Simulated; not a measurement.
Two states of NbN

```
Nb N
1.0
     4.49396    2.24698    2.24698
     2.24698    4.49396    2.24698
     2.24698    2.24698    4.49396
Nb N
2 2
Direct
  0.00000 0.00000 0.00000
  0.50000 0.50000 0.50000
  0.25000 0.25000 0.25000
  0.75000 0.75000 0.75000
```

Level: r2SCAN, with U_eff = 2.1 eV on Nb d (all-electron-ortho-atomic projectors); 500 eV; 7×7×7 Γ-centred mesh; fermi-dirac occupations (width 0.1 eV); the program, fixed geometry.

State A: no moments (collinear spin). State B: Nb1 up, Nb2 down (collinear spin).

Q: Compare the two self-consistent states.

A: State B is lower by 13.5 meV an atom at zero smearing; in free energy at this smearing B lies -11.2 meV an atom from A.

| state | free energy (meV/atom) | largest moment in a small sphere (μB) | net moment (μB/cell) | gap on mesh (eV) | pressure (GPa) | largest force (eV/Å) |
| --- | --- | --- | --- | --- | --- | --- |
| A | 11.2 | 0.00 | 0.00 | metal | -14.4 | 0.00 |
| B | 0.0 | 0.61 | 0.00 | metal | -8.4 | 0.00 |

Origin: a known structure type with other elements, at an estimated volume, so it need not be a known compound. Caveats: the k mesh is coarse if the cell is a metal.

Timing: of two timed runs behind this (inputs of 4 atoms), the shorter took 64 s of wall time and the longer 73 s, on one thread of Arm Neoverse V2. Launch command: `dft run input.yaml --threads 1 --pin off --max-ram 2560MiB --backend cpu --events-out ev --progress --plain --runs-dir out`. The hosts were shared, so the times are rough. The program was a development build.
